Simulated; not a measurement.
## Structure search: one Sn3Se2 candidate

Method: DFT PBE, scalar-relativistic, plane waves, PAW. Cutoff 420 eV, Gaussian smearing, Γ-centred meshes. Cell and atoms relax first on a coarse mesh, the cell is then made exact in the group found at 0.06 to 0.08 Å, and last on a converged mesh; the steps can't lower the symmetry of their start. No spin polarisation.

The guess for Sn3Se2 was proposed by analogy with related compounds (P4/mbm, No. 127). Its size is a guess.

```cif
data_structure
_symmetry_space_group_name_H-M 'P 1'
_symmetry_Int_Tables_number 1
_cell_length_a 8.0000
_cell_length_b 8.0000
_cell_length_c 4.1900
_cell_angle_alpha 90.000
_cell_angle_beta 90.000
_cell_angle_gamma 90.000
_cell_volume 268.16
loop_
_atom_site_label
_atom_site_type_symbol
_atom_site_fract_x
_atom_site_fract_y
_atom_site_fract_z
_atom_site_occupancy
Sn1 Sn 0.31900 0.18100 0.50000 1
Sn2 Sn 0.68100 0.81900 0.50000 1
Sn3 Sn 0.81900 0.31900 0.50000 1
Sn4 Sn 0.18100 0.68100 0.50000 1
Sn5 Sn 0.00000 0.00000 0.00000 1
Sn6 Sn 0.50000 0.50000 0.00000 1
Se1 Se 0.11100 0.38900 0.00000 1
Se2 Se 0.88900 0.61100 0.00000 1
Se3 Se 0.38900 0.88900 0.00000 1
Se4 Se 0.61100 0.11100 0.00000 1
```

The zero of energy is the elements' standard structures at the same level; no fitted shifts are applied. The references include grey tin.

Task: What does it relax into?

Result: The symmetry stays P4/mbm (No. 127). The volume per atom grows by 3.8 %, from 26.8 to 27.8 Å³. The shortest distance goes from 2.51 Å (Se–Se) to 2.85 Å (Sn–Se). Conventional cell: a = 8.238 Å, c = 4.101 Å. Sn on a site of symmetry m2m has 2 Se at 2.85 Å and 4 Se at 3.40 Å; Sn on a site of symmetry 4/m is surrounded by 4 Se at 3.09 Å; Se has 2 Sn at 2.85 Å, 2 Sn at 3.09 Å and 4 Sn at 3.40 Å.

```yaml
crystal:
  lattice:
    - [8.23803, 0.00000, 0.00000]
    - [0.00000, 8.23803, 0.00000]
    - [0.00000, 0.00000, 4.10138]
  atoms:
    - { symbol: Sn, position: [0.33146, 0.16854, 0.50000] }
    - { symbol: Sn, position: [0.66854, 0.83146, 0.50000] }
    - { symbol: Sn, position: [0.83146, 0.33146, 0.50000] }
    - { symbol: Sn, position: [0.16854, 0.66854, 0.50000] }
    - { symbol: Sn, position: [0.00000, 0.00000, 0.00000] }
    - { symbol: Sn, position: [0.50000, 0.50000, 0.00000] }
    - { symbol: Se, position: [0.16108, 0.33892, 0.00000] }
    - { symbol: Se, position: [0.83892, 0.66108, 0.00000] }
    - { symbol: Se, position: [0.33892, 0.83892, 0.00000] }
    - { symbol: Se, position: [0.66108, 0.16108, 0.00000] }
```

Task: How does it come out in energy, and is it a metal?

Result: The energy over the elements is −0.15 eV/atom and the gap on the 4×4×8 mesh of the 10-atom cell is 0 eV (a metal).

The last run used Gaussian smearing of 0.10 eV. The reference form of Se is held partly by dispersion forces, which this level lacks. Symmetry constrained the relaxation, so the result can be a saddle point. Another cell of the same search, in Cm, lies 160 meV/atom lower, so this cell isn't the stable form at this level.

Cost: 3 of the runs behind this (PBE cell relaxation; inputs of 10 atoms) took 2.1 to 6.9 min of wall time each, on 1 to 4 threads of Arm Neoverse V1. Launch command of the longest: `dft run input.yaml --threads 4 --pin off --max-ram 10240MiB --backend cpu --events-out ev --progress --plain --runs-dir out`. The hosts were shared with other jobs. The program was a development build.
